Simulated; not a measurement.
Method: DFT PBE, scalar-relativistic, plane waves, PAW. Settings: cutoff 420 eV, Γ-centred meshes spaced at most about 0.3 Å⁻¹, and about 0.25 Å⁻¹ or finer for metals (2π included), Gaussian smearing. No spin polarisation.

All energies are static (0 K, no zero-point motion).

Two forms of Ti3Si4Ni were relaxed alike.

A.

```cif
data_structure
_symmetry_space_group_name_H-M 'Pmm2'
_symmetry_Int_Tables_number 25
_cell_length_a 3.6433
_cell_length_b 6.8341
_cell_length_c 4.5972
_cell_angle_alpha 90.000
_cell_angle_beta 90.000
_cell_angle_gamma 90.000
_cell_volume 114.46
loop_
_atom_site_label
_atom_site_type_symbol
_atom_site_symmetry_multiplicity
_atom_site_Wyckoff_symbol
_atom_site_fract_x
_atom_site_fract_y
_atom_site_fract_z
_atom_site_occupancy
Ti1 Ti 1 b 0.00000 0.50000 0.13127 1
Ti2 Ti 1 c 0.50000 0.00000 0.48992 1
Ti3 Ti 1 a 0.00000 0.00000 0.00000 1
Si1 Si 2 g 0.00000 0.72459 0.60210 1
Si2 Si 2 h 0.50000 0.25391 0.98489 1
Ni1 Ni 1 d 0.50000 0.50000 0.61083 1
```

B.

```cif
data_structure
_symmetry_space_group_name_H-M 'P4mm'
_symmetry_Int_Tables_number 99
_cell_length_a 4.6670
_cell_length_b 4.6670
_cell_length_c 5.2152
_cell_angle_alpha 90.000
_cell_angle_beta 90.000
_cell_angle_gamma 90.000
_cell_volume 113.59
loop_
_atom_site_label
_atom_site_type_symbol
_atom_site_symmetry_multiplicity
_atom_site_Wyckoff_symbol
_atom_site_fract_x
_atom_site_fract_y
_atom_site_fract_z
_atom_site_occupancy
Ti1 Ti 2 c 0.00000 0.50000 0.36614 1
Ti2 Ti 1 a 0.00000 0.00000 0.62239 1
Si1 Si 2 c 0.00000 0.50000 0.86856 1
Si2 Si 1 a 0.00000 0.00000 0.11754 1
Si3 Si 1 b 0.50000 0.50000 0.13492 1
Ni1 Ni 1 b 0.50000 0.50000 0.65574 1
```

Question: Which would you expect to be lower, and how large is the difference?

Answer: A is lower, by 89 meV/atom. A has space group Pmm2 (No. 25), 14.3 Å³/atom and no gap on its mesh; B has space group P4mm (No. 99), 14.2 Å³/atom and no gap. Counting Si atoms around Ni and Ti (those within 1.25 times the shortest such distance or 1.15 times the sum of covalent radii; a slash parts the counts of unlike sites), A has Ti 6/8, Ni 6 and B has Ti 6, Ni 6. A holds Si–Si chains (shortest 2.54 Å); in B the shortest Si–Si distance is 2.67 Å, near bonding range too. In A, around Ti on its first site lie 6 Si at 2.57–2.65 Å, 4 Ni at 2.86–3.01 Å and 2 Si at 2.88 Å; Si on its first site has 2 Ni at 2.38 Å, 2 Si at 2.54 Å, 4 Ti at 2.62–2.67 Å, 1 Ti at 2.88 Å and 1 Si at 3.07 Å; Ni has 6 Si at 2.38–2.41 Å and 4 Ti at 2.86–3.01 Å; 3 more sites not described. In B, around Ti on a site of symmetry 2mm lie 6 Si at 2.60–2.67 Å, 2 Ti at 2.69 Å, 2 Ni at 2.78 Å and 4 Ti at 3.30 Å; Si on a site of symmetry 2mm has 2 Ni at 2.58 Å, 4 Ti at 2.60–2.66 Å, 4 Si at 2.67–2.72 Å and 4 Si at 3.30 Å; around Ni lie 6 Si at 2.50–2.72 Å, 4 Ti at 2.78 Å and 4 Ti at 3.30 Å; 3 more sites not described. Both come from invented guesses.

Cells relaxed within their symmetry can be saddle points.
